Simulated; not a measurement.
# Computed properties of Na$_{3}$N

```
N Na
1.0
     0.00000    3.14239    3.14239
     3.14239    0.00000    3.14239
     3.14239    3.14239    0.00000
N Na
1 3
Direct
  0.00000 0.00000 0.00000
  0.50000 0.50000 0.50000
  0.25000 0.25000 0.25000
  0.75000 0.75000 0.75000
```

Atom numbers follow the list: N1, Na2, Na3, Na4.

Conventional cell: a = 6.285 Å, b = 6.285 Å, c = 6.285 Å, α = 90.00°, β = 90.00°, γ = 90.00°. N (atom 1) is surrounded by 8 Na at 2.72 Å. Around Na (atom 2) lie 8 Na at 2.72 Å. Na (atom 3) has 4 N at 2.72 Å and 4 Na at 2.72 Å as nearest neighbours.

The cell was built from the D03 type and relaxed in the same program, and has space group Fm-3m; it needn't be a known or the stable phase.

Methods: DFT, PBE, all-electron LAPW, scalar-relativistic; DFT, PBE, PAW with the program's default frozen-core files, scalar-relativistic.

For LAPW: a Γ-centred 9×9×9 k mesh, Fermi–Dirac smearing of 0.03 eV, basis error target 0.5 meV/atom, no spin polarisation. PAW takes a cutoff of 420 eV at this cell. The runs share mesh, smearing and spin set-up. Values come from LAPW unless marked.

```yaml
Löwdin_charges_with_0.21_e_of_the_cell_spilling_out_of_the_atomic_basis_so_their_sizes_and_signs_hang_on_that_basis: N1 -1.41, Na2 0.55, Na3 0.54 e
Bader_charges_from_the_PAW_run: N1 -2.12, Na2 +0.70, Na3 +0.71 e
Pressure_at_this_cell: 0.01 GPa
Volume_per_atom: 104.7 bohr³
```

Question: Give the computed value. Band gap.

Answer: None at this level of theory (metallic, semimetallic, or a small gap that the functional closes).

Question: Density of states at the Fermi level (0.2 eV bin): what does the calculation give?

Answer: 0.00 states/eV per cell.

Timing: of two timed runs behind this (inputs of 4 atoms), the shorter needed 19 s of wall time and the longer 20 s, on one thread (processor not recorded). The program was a development build.
